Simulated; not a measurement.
input.yaml

```yaml
crystal:
  lattice:
    - [0.0, 3.1721343106, 3.1721343106]
    - [3.1721343106, 0.0, 3.1721343106]
    - [3.1721343106, 3.1721343106, 0.0]
  atoms:
    - { symbol: As, position: [0.125, 0.125, 0.125] }
    - { symbol: As, position: [0.875, 0.875, 0.875] }
hamiltonian:
  xc: rpbe
  pseudopotentials:
    kind: paw
    paw:
      As: "pseudopotentials/As.paw"
basis:
  ecutwfc: 420
  fft_grid_basis: typed
kpoints:
  mp_grid: { grid: [10, 10, 10], shift: [0, 0, 0] }
magnetization:
  spin_polarized: false
scf:
  occupations: { method: fermi_dirac, width: 0.1 }
  lower_state_search: "off"
output:
  stress: true
  write_density: true
  write_potential: true
  elf: true
  volumetric_format: npy
```

Output

```
Engine: dft, aarch64-unknown-linux-gnu
Pseudopotentials: kind: paw
Pseudopotential: As, paw, valence charge 15, recommended cutoff 420 eV (normal) 
Functional definition: RPBE
  parameter kappa = 0.804
  parameter beta = 0.06672455060314922
  exchange = rpbe_x(kappa = kappa, mu = beta*pi^2/3)
  correlation = pbe_c(beta = beta)
Crystal: 2 atoms, lattice volume = 63.839 Å³
Basis set: ecut = 420 eV, 1243 PW (Γ)
Bands: 19, of which v1, the nominal top of the filled ones, is band 15 counted from 1 (14 counted from 0)
Symmetry: 48 space group operations
Space group: Fd-3m (ITA 227), of the structure as read, at distance tolerance 4.0e-5 Å
k-points: 47 of 1000
Non-local potential: As, projectors of the file, l = 0: 2, l = 1: 2, l = 2: 3, l = 3: 1
PAW form: soft (Blöchl's): semilocal exchange-correlation on the pseudo side does not see the compensation charge
PAW frozen core: As, regenerated for the run's functional, and the local potential with it (the file was generated under x = pbe(κ = 0.804, μ = 0.2195149727645171), c = pbe(β = 0.06672455060314922))
PAW one-centre angular grid: As, 590 points (default); XC on 64 Gauss nodes
Initial density: superposition of atomic densities (neutral atoms: chi_scale 0, normalization atom), corrected by the library's trained network
Initial wavefunctions: pseudopotential atomic-orbital guess
Functional: x = rpbe, c = pbe(β = 0.06672455060314922)
SCF iter   1: F=—  HF=-9723.365370 eV  |F-HF|=—  |Δ(HF+E_count)|=         —  Δρ=1.68e-3  dr2=1.89e-3  ethr=1.77e-3  ⟨swp⟩=5.3  Hψ=4062  notcnv=0
SCF iter   2: F=—  HF=-9723.365940 eV  |F-HF|=—  |Δ(HF+E_count)|=   5.70e-4  Δρ=4.65e-4  dr2=1.62e-4  ethr=6.31e-6  ⟨swp⟩=2.0  Hψ=1998  notcnv=0
SCF iter   3: F=—  HF=-9723.366007 eV  |F-HF|=—  |Δ(HF+E_count)|=   6.68e-5  Δρ=2.42e-4  dr2=8.74e-5  ethr=5.39e-7  ⟨swp⟩=2.0  Hψ=1612  notcnv=0
SCF iter   4: F=—  HF=-9723.365972 eV  |F-HF|=—  |Δ(HF+E_count)|=   3.50e-5  Δρ=8.92e-5  dr2=1.31e-5  ethr=2.91e-7  ⟨swp⟩=2.0  Hψ=1606  notcnv=0
SCF iter   5: F=—  HF=-9723.365981 eV  |F-HF|=—  |Δ(HF+E_count)|=   8.67e-6  Δρ=1.51e-5  dr2=3.86e-7  ethr=4.35e-8  ⟨swp⟩=2.0  Hψ=1605  notcnv=0
SCF iter   6: F=-9723.365981 eV  HF=-9723.365981 eV  |F-HF|=2.83e-9  |Δ(HF+E_count)|=   3.44e-7  Δρ=1.29e-6  dr2=2.41e-9  ethr=3.33e-10  ⟨swp⟩=9.6  Hψ=5954  notcnv=0
SCF 1 converged in 6 iterations: F = -9723.365981 eV  dr2 = 2.41e-9
SCF converged after 6 iterations
Free energy (F): -9723.365981 eV
Harris-Foulkes:  -9723.365981 eV  (|F-HF|=2.83e-9)
Internal energy: -9723.329309 eV  (E = F + TS)
E sigma→0 (E₀):  -9723.347645 eV
Entropy (-TS):   -0.036672 eV (-18.336 meV/atom)
Fermi energy:    5.742119 eV
--- Per-component energies (eV) ---
  E_band       = -602.323067
  E_kinetic    = 200.032409
  E_local      = -4209.283493  (includes V_loc(G=0)·N_el)
  E_nonlocal   = -1345.311828
  E_hartree    = 2217.547268
  E_xc         = -156.153354
  E_vxc        = -154.644949  (∫ρ·V_xc dr)
  E_paw        = -3678.737251  (= ΣΔE_a)
  E_vpaw       = 471.793136  (= ΣTr[D̂ρ^β])
  E_aug_tail   = 0.000012  (compensation charges beyond the density's cutoff)
  E_ewald      = -2750.954762
  E_core_change = -0.468310  (= ΣΔE_core)
  E_smearing   = -0.036672  (= −TS)
  E_closure    = 0.000000  (closes the sum)
  Σ components = -9723.365981   (vs F -9723.365981, Δ=0.00e0)
--- Stress (GPa, compression-positive) ---
       -2.930920       0.000000      -0.000000
        0.000000      -2.930920      -0.000000
        0.000000      -0.000000      -2.930920
  P = ⅓ Tr σ = -2.9309 GPa (-29.309 kbar)
--- Band table (eV; the first three rows and the last of 47) ---
  k-point 0: bands = ["-30.1877", "-30.1877", "-30.1877", "-30.1793", "-30.1793", "-30.1484", "-30.1484", "-30.1431", "-30.1431", "-30.1431", "-7.1750", "-0.7986", "3.8706", "3.8706", "3.8706", "6.4477", "6.4477", "6.4477", "10.7814"]
  k-point 1: bands = ["-30.1884", "-30.1884", "-30.1873", "-30.1784", "-30.1784", "-30.1494", "-30.1494", "-30.1435", "-30.1422", "-30.1422", "-7.0997", "-1.0663", "3.7593", "3.7593", "3.8553", "6.6118", "6.6118", "6.6222", "11.1550"]
  k-point 2: bands = ["-30.1897", "-30.1897", "-30.1862", "-30.1765", "-30.1765", "-30.1515", "-30.1515", "-30.1445", "-30.1407", "-30.1407", "-6.8816", "-1.7213", "3.5176", "3.5176", "3.7189", "6.9762", "6.9762", "7.2379", "11.9727"]
  k-point 46: bands = ["-30.1951", "-30.1951", "-30.1705", "-30.1705", "-30.1639", "-30.1639", "-30.1588", "-30.1588", "-30.1349", "-30.1349", "-4.8164", "-4.8164", "1.8631", "1.8631", "6.3752", "6.3752", "8.9637", "8.9637", "12.6937"]
```

Run time: the RPBE equation of state behind this (2 atoms in its input) took 2.9 s of wall time on 2 threads (processor not recorded). The program was a development build.
